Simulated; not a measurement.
A relaxation computed with an electronic-structure code, from input to last step.

```yaml
crystal:
  lattice:
    - [6.60996352, 0.0, 0.0]
    - [0.0, 6.60996352, 0.0]
    - [0.0, 0.0, 6.60996352]
  atoms:
    - { symbol: Al, position: [0.9985953771, 0.9995388549, 0.5016693] }
    - { symbol: Al, position: [0.2501187162, 0.2494818802, 0.7470040282] }
    - { symbol: Al, position: [0.4971950634, 0.4924694174, 0.5023808914] }
    - { symbol: Al, position: [0.750427963, 0.7517760816, 0.7488166013] }
    - { symbol: Ti, position: [0.9989223728, 0.5050667284, 0.9987683498] }
    - { symbol: Ti, position: [0.5055107358, 0.9996383476, 0.5041773397] }
    - { symbol: Ti, position: [0.7503555916, 0.2502382392, 0.2479590703] }
    - { symbol: Ti, position: [0.2538269686, 0.748886784, 0.2483677299] }
    - { symbol: Mo, position: [0.0047716458, 0.9989188838, 0.994587699] }
    - { symbol: Mo, position: [0.4931239692, 0.9987026607, 0.0014096622] }
    - { symbol: Mo, position: [0.752347427, 0.7479236966, 0.2514634453] }
    - { symbol: Mo, position: [0.2518550011, 0.7417237944, 0.7551698885] }
    - { symbol: Hf, position: [0.2525974714, 0.2530189148, 0.2518412999] }
    - { symbol: Hf, position: [0.5013618902, 0.4959083682, 0.9999738318] }
    - { symbol: Hf, position: [0.9987609597, 0.4991776545, 0.4961173147] }
    - { symbol: Hf, position: [0.7508126184, 0.2477144667, 0.7388816571] }
  symmetry: { detect: false }
basis:
  ecutwfc: 420
kpoints:
  mp_grid: { grid: [2, 2, 2], shift: [0.5, 0.5, 0.5] }
hamiltonian:
  xc: pbesol
scf:
  occupations: { method: gaussian, width: 0.1 }
  lower_state_search: "off"
output:
  forces: true
  stress: true
  eigenvalues: true
relax:
  adjacent_minimum: "off"
  f_tol: 0.04
  max_steps: 50
  cell: { stress_tol: 0.3 }
```

```bash
dft run input.yaml --threads 4 --pin off --max-ram 9216MiB --backend cpu --events-out ev --progress --plain --runs-dir out
```

These are results of DFT PBEsol, scalar-relativistic, plane waves, PAW, not measurements.

Of 10 frames 10 are shown, positions in Å and forces in eV/Å; the SCF threshold varies from step to step. Steps run on the plane waves of an earlier cell, with a Pulay correction in the pressure. The basis is chosen afresh for the last frame, the zero of the energies, and can be on the way; energy and pressure step there, also at an unchanged geometry.

```xyz
16
Lattice="6.6100 0.0000 0.0000 0.0000 6.6100 0.0000 0.0000 0.0000 6.6100" Properties=species:S:1:pos:R:3:forces:R:3 pbc="T T T" step=1 free_energy_over_end_meV_per_atom=139.72 pressure_GPa=-8.64
Al    6.6007    6.6069    3.3160    0.2530   -0.6950   -0.3120
Al    1.6533    1.6491    4.9377   -0.0440   -0.4670    0.5070
Al    3.2864    3.2552    3.3207    0.1030    0.8620   -0.4160
Al    4.9603    4.9692    4.9497   -0.0550    0.4070    0.3790
Ti    6.6028    3.3385    6.6018    0.0550    0.9260    0.0570
Ti    3.3414    6.6076    3.3326   -0.2240   -1.1410   -0.3460
Ti    4.9598    1.6541    1.6390    0.0630   -0.7190   -0.2340
Ti    1.6778    4.9501    1.6417   -0.1140    0.9640   -0.2960
Mo    0.0315    6.6028    6.5742   -0.0520   -1.0010    0.3610
Mo    3.2595    6.6014    0.0093    0.1480   -0.9860   -0.1960
Mo    4.9730    4.9437    1.6622   -0.0780    0.9780   -0.8530
Mo    1.6648    4.9028    4.9916   -0.1940    1.3890    0.8420
Hf    1.6697    1.6724    1.6647   -0.1050   -1.4340   -0.6310
Hf    3.3140    3.2779    6.6098    0.1860    0.8960    0.0170
Hf    6.6018    3.2995    3.2793    0.1140    1.3340   -0.1850
Hf    4.9628    1.6374    4.8840   -0.0570   -1.3130    1.3050
16
Lattice="6.4082 0.0368 0.0079 0.0368 6.3948 -0.0003 0.0079 -0.0003 6.3753" Properties=species:S:1:pos:R:3:forces:R:3 pbc="T T T" step=2 free_energy_over_end_meV_per_atom=42.13 pressure_GPa=6.84
Al    6.4671    6.3541    3.1779   -0.0870   -0.0310    0.1110
Al    1.6144    1.5597    4.8145   -0.0290   -0.2010    0.0120
Al    3.2172    3.2504    3.1666    0.0370    0.1990   -0.1490
Al    4.8373    4.8734    4.8156    0.0570    0.0390   -0.1730
Ti    6.4360    3.3575    6.3857    0.0140   -0.1530    0.0160
Ti    3.2517    6.2926    3.1850   -0.0410   -0.2420   -0.2230
Ti    4.8286    1.5532    1.5628    0.2460   -0.1880   -0.0260
Ti    1.6451    4.8968    1.5571   -0.1080    0.5660    0.0700
Mo    0.0615    6.2889    6.3858   -0.0340    0.4230    0.4330
Mo    3.2235    6.3072   -0.0104    0.2370   -0.2200    0.1510
Mo    4.8399    4.9182    1.5159   -0.1990   -0.3260    0.0080
Mo    1.6309    4.8980    4.8904   -0.0650   -0.0860   -0.4130
Hf    1.6202    1.4814    1.5406    0.0570    0.4960    0.1560
Hf    3.2557    3.2822    6.3851   -0.1500   -0.3950    0.1850
Hf    6.4327    3.3623    3.1550    0.0020   -0.3710    0.1460
Hf    4.8188    1.4753    4.8459    0.0630    0.4900   -0.3060
16
Lattice="6.4560 0.0580 0.0050 0.0580 6.6891 0.0014 0.0050 0.0014 6.3740" Properties=species:S:1:pos:R:3:forces:R:3 pbc="T T T" step=3 free_energy_over_end_meV_per_atom=11.96 pressure_GPa=-0.76
Al    6.5059    6.6565    3.1835   -0.0680   -0.1200    0.0100
Al    1.6403    1.5800    4.8250   -0.0450   -0.1190   -0.0150
Al    3.2455    3.4733    3.1243    0.0950    0.0280    0.0180
Al    4.8995    5.1153    4.8173    0.0580    0.0340    0.0630
Ti    6.5206    3.5509    6.3796   -0.1200   -0.1270    0.0800
Ti    3.3059    6.5363    3.1629   -0.0240   -0.1610   -0.0330
Ti    4.8821    1.6135    1.5600    0.1580   -0.0570   -0.0780
Ti    1.6526    5.1941    1.5551   -0.0230    0.3470   -0.1440
Mo    0.0579    6.6093    6.4095    0.0160   -0.0380    0.1620
Mo    3.2866    6.5776    0.0016   -0.0120   -0.1860    0.1580
Mo    4.8976    5.1204    1.5049   -0.0500    0.1540   -0.1610
Mo    1.6443    5.1588    4.8877    0.0380    0.0890   -0.0740
Hf    1.6513    1.5386    1.5497   -0.0110    0.2910    0.1500
Hf    3.2573    3.4551    6.3952   -0.1150   -0.1470   -0.0550
Hf    6.5165    3.5584    3.1599   -0.0190   -0.2950    0.1110
Hf    4.8312    1.5545    4.8355    0.1230    0.3090   -0.1920
16
Lattice="6.3202 0.0523 -0.0054 0.0523 6.9295 0.0094 -0.0054 0.0094 6.2322" Properties=species:S:1:pos:R:3:forces:R:3 pbc="T T T" step=4 free_energy_over_end_meV_per_atom=8.67 pressure_GPa=0.91
Al    6.3277    6.8506    3.1034   -0.0220   -0.2050    0.0840
Al    1.5879    1.6003    4.6901   -0.0070   -0.1290   -0.0130
Al    3.2087    3.6473    3.0508   -0.0550    0.1590    0.0770
Al    4.8027    5.3090    4.7730    0.0170   -0.0390   -0.0520
Ti    6.3164    3.6283    6.2811    0.2930    0.0290   -0.2610
Ti    3.2137    6.6317    3.0647    0.2650    0.4360    0.2330
Ti    4.8075    1.6235    1.5025   -0.2420    0.3630    0.1940
Ti    1.6161    5.4720    1.4711   -0.0500   -0.4390    0.0380
Mo    0.0394    6.8933    6.2996   -0.0990   -0.0900   -0.2570
Mo    3.2274    6.8577    0.0325   -0.1810   -0.1810   -0.3020
Mo    4.7915    5.2849    1.4192    0.0690    0.1750    0.3830
Mo    1.6090    5.3954    4.7957   -0.0220    0.2630   -0.1290
Hf    1.6271    1.6299    1.5850   -0.1220   -0.1510    0.2050
Hf    3.1285    3.5469    6.2308    0.1210    0.1060   -0.2780
Hf    6.3929    3.6972    3.1106    0.0150   -0.0830    0.0940
Hf    4.7245    1.6449    4.6541    0.0200   -0.2140   -0.0150
16
Lattice="6.3454 0.0580 0.0017 0.0580 6.8813 0.0118 0.0017 0.0118 6.2727" Properties=species:S:1:pos:R:3:forces:R:3 pbc="T T T" step=5 free_energy_over_end_meV_per_atom=2.71 pressure_GPa=0.05
Al    6.3545    6.8092    3.1280   -0.0760   -0.0760   -0.0160
Al    1.6007    1.5731    4.7320   -0.0330   -0.0800   -0.0080
Al    3.2109    3.6302    3.0834    0.0180    0.0680    0.0270
Al    4.8349    5.2732    4.7911    0.0520    0.0140   -0.0130
Ti    6.3995    3.6295    6.2976   -0.0090   -0.0620   -0.0370
Ti    3.2618    6.6590    3.1051    0.1070    0.0620    0.0260
Ti    4.8054    1.6662    1.5294    0.0040    0.0380    0.1090
Ti    1.6269    5.3964    1.5086    0.0030   -0.0320   -0.0810
Mo    0.0439    6.8325    6.3417   -0.0090   -0.1120   -0.0150
Mo    3.2357    6.7821    0.0281   -0.1400   -0.1530   -0.0090
Mo    4.8173    5.2531    1.4621   -0.0080    0.1730   -0.0310
Mo    1.6178    5.3707    4.8057    0.1240    0.1180    0.0380
Hf    1.6258    1.6041    1.5924    0.0180    0.0900    0.0330
Hf    3.1611    3.5472    6.2547   -0.0870   -0.0560   -0.0920
Hf    6.4200    3.6516    3.1463    0.0300    0.0170    0.0570
Hf    4.7536    1.6272    4.7093    0.0050   -0.0090    0.0110
16
Lattice="6.3438 0.0686 0.0108 0.0686 6.9287 0.0315 0.0108 0.0315 6.2521" Properties=species:S:1:pos:R:3:forces:R:3 pbc="T T T" step=6 free_energy_over_end_meV_per_atom=0.91 pressure_GPa=-0.28
Al    6.3543    6.8616    3.1326   -0.0770   -0.0060   -0.0090
Al    1.5972    1.5640    4.7204   -0.0320    0.0070   -0.0110
Al    3.2325    3.6955    3.0876   -0.0220   -0.0160    0.0390
Al    4.8560    5.3322    4.8094    0.0020    0.0280   -0.0430
Ti    6.4012    3.6609    6.2972    0.0690   -0.0400   -0.0240
Ti    3.3126    6.7353    3.1033    0.0390    0.0560    0.0250
Ti    4.8097    1.7222    1.5572    0.0110   -0.0810    0.0680
Ti    1.6408    5.4356    1.5090   -0.0260    0.0560   -0.0300
Mo    0.0577    6.8847    6.3477   -0.0630    0.0460    0.0420
Mo    3.2213    6.8095    0.0544    0.0290   -0.0610    0.0310
Mo    4.8221    5.3149    1.4759    0.0570   -0.0280   -0.0860
Mo    1.6435    5.4494    4.7987    0.0990    0.0330   -0.0380
Hf    1.6312    1.6354    1.6090    0.0310    0.0270    0.0490
Hf    3.1517    3.5852    6.2207   -0.0850    0.0290   -0.0740
Hf    6.4502    3.7112    3.1773   -0.0140   -0.0780    0.0690
Hf    4.7610    1.6537    4.7095   -0.0180    0.0290   -0.0090
16
Lattice="6.3299 0.0695 0.0155 0.0695 6.9455 0.0364 0.0155 0.0364 6.2413" Properties=species:S:1:pos:R:3:forces:R:3 pbc="T T T" step=7 free_energy_over_end_meV_per_atom=0.19 pressure_GPa=-0.07
Al    6.3215    6.8762    3.1298   -0.0370    0.0470    0.0190
Al    1.5903    1.5457    4.7130   -0.0160    0.0310    0.0100
Al    3.2280    3.7223    3.0900   -0.0040   -0.0340    0.0180
Al    4.8570    5.3465    4.8130   -0.0050   -0.0190   -0.0430
Ti    6.4080    3.6547    6.2848   -0.0240    0.0100   -0.0080
Ti    3.3401    6.7636    3.0941   -0.0110    0.0220    0.0230
Ti    4.7929    1.7397    1.5785    0.0560   -0.0730    0.0010
Ti    1.6332    5.4583    1.5067   -0.0140    0.0200   -0.0190
Mo    0.0521    6.9102    6.3483   -0.0080    0.0650    0.0440
Mo    3.2138    6.8113    0.0693    0.0230    0.0260    0.0210
Mo    4.8232    5.3169    1.4693    0.0390   -0.0070   -0.0380
Mo    1.6549    5.4946    4.7804    0.0320   -0.0700   -0.0330
Hf    1.6361    1.6452    1.6267    0.0560   -0.0200    0.0150
Hf    3.1216    3.6010    6.1911   -0.0600    0.0410   -0.0390
Hf    6.4500    3.7152    3.1988    0.0000   -0.0060    0.0620
Hf    4.7468    1.6692    4.7106   -0.0260   -0.0340   -0.0340
16
Lattice="6.3344 0.0658 0.0128 0.0658 6.9291 0.0356 0.0128 0.0356 6.2465" Properties=species:S:1:pos:R:3:forces:R:3 pbc="T T T" step=8 free_energy_over_end_meV_per_atom=-0.05 pressure_GPa=-0.01
Al    6.3178    6.8611    3.1317    0.0070    0.0220    0.0250
Al    1.5850    1.5423    4.7194   -0.0010    0.0000    0.0040
Al    3.2289    3.7087    3.0893    0.0000   -0.0070   -0.0010
Al    4.8550    5.3299    4.8105   -0.0030   -0.0150   -0.0140
Ti    6.4049    3.6376    6.2843    0.0020   -0.0030    0.0070
Ti    3.3412    6.7492    3.0949    0.0120   -0.0120   -0.0150
Ti    4.8019    1.7251    1.5794   -0.0070   -0.0030   -0.0280
Ti    1.6253    5.4462    1.5072    0.0090    0.0100   -0.0130
Mo    0.0462    6.8996    6.3529   -0.0330    0.0080    0.0450
Mo    3.2136    6.7917    0.0688    0.0040   -0.0020    0.0150
Mo    4.8301    5.3008    1.4636   -0.0010    0.0010   -0.0170
Mo    1.6547    5.4801    4.7767   -0.0210   -0.0090    0.0040
Hf    1.6464    1.6404    1.6327    0.0120    0.0100   -0.0080
Hf    3.1072    3.5958    6.1863    0.0130    0.0010   -0.0030
Hf    6.4527    3.6975    3.2084    0.0090    0.0030    0.0030
Hf    4.7379    1.6600    4.7110   -0.0010   -0.0050   -0.0040
16
Lattice="6.3353 0.0655 0.0088 0.0655 6.9276 0.0356 0.0088 0.0356 6.2459" Properties=species:S:1:pos:R:3:forces:R:3 pbc="T T T" step=9 free_energy_over_end_meV_per_atom=-0.09 pressure_GPa=0.02
Al    6.3171    6.8643    3.1292    0.0110    0.0070    0.0070
Al    1.5802    1.5401    4.7213    0.0010   -0.0040   -0.0030
Al    3.2278    3.7078    3.0864    0.0010    0.0030   -0.0060
Al    4.8535    5.3268    4.8048    0.0090   -0.0050   -0.0080
Ti    6.4019    3.6346    6.2804    0.0010    0.0010   -0.0030
Ti    3.3411    6.7456    3.0908   -0.0040   -0.0040    0.0020
Ti    4.7996    1.7248    1.5723   -0.0020    0.0000    0.0010
Ti    1.6233    5.4467    1.5052    0.0060   -0.0050    0.0090
Mo    0.0365    6.9008    6.3577    0.0280    0.0080   -0.0090
Mo    3.2150    6.7880    0.0679   -0.0210    0.0000    0.0010
Mo    4.8317    5.2985    1.4598   -0.0160    0.0060    0.0070
Mo    1.6486    5.4794    4.7763   -0.0080   -0.0010   -0.0040
Hf    1.6504    1.6415    1.6314    0.0030   -0.0010    0.0010
Hf    3.1036    3.5968    6.1807   -0.0080   -0.0100   -0.0080
Hf    6.4544    3.6955    3.2058    0.0040   -0.0010    0.0040
Hf    4.7324    1.6585    4.7061   -0.0050    0.0060    0.0090
16
Lattice="6.3353 0.0655 0.0088 0.0655 6.9276 0.0356 0.0088 0.0356 6.2459" Properties=species:S:1:pos:R:3:forces:R:3 pbc="T T T" step=10 free_energy_over_end_meV_per_atom=0.00 pressure_GPa=0.02
Al    6.3171    6.8643    3.1292    0.0110    0.0070    0.0070
Al    1.5802    1.5401    4.7213    0.0010   -0.0040   -0.0030
Al    3.2278    3.7078    3.0864    0.0010    0.0040   -0.0070
Al    4.8535    5.3268    4.8048    0.0090   -0.0040   -0.0080
Ti    6.4019    3.6346    6.2804    0.0010    0.0010   -0.0030
Ti    3.3411    6.7456    3.0908   -0.0040   -0.0050    0.0020
Ti    4.7996    1.7248    1.5723   -0.0020    0.0000    0.0010
Ti    1.6233    5.4467    1.5052    0.0060   -0.0050    0.0090
Mo    0.0365    6.9008    6.3577    0.0280    0.0080   -0.0090
Mo    3.2150    6.7880    0.0679   -0.0210    0.0000    0.0010
Mo    4.8317    5.2985    1.4598   -0.0160    0.0060    0.0070
Mo    1.6486    5.4794    4.7763   -0.0090   -0.0010   -0.0040
Hf    1.6504    1.6415    1.6314    0.0030   -0.0010    0.0010
Hf    3.1036    3.5968    6.1807   -0.0080   -0.0100   -0.0080
Hf    6.4544    3.6955    3.2058    0.0030   -0.0010    0.0040
Hf    4.7324    1.6585    4.7061   -0.0050    0.0060    0.0090
```

Time: 100 s on 4 threads of Arm Neoverse V1, on a shared host, peak memory 1.1 GiB.

The k mesh is coarse. Spin–orbit coupling is left out, which can shift energies with elements as heavy as these. Spin polarisation was left out, and a magnetic state may lie lower.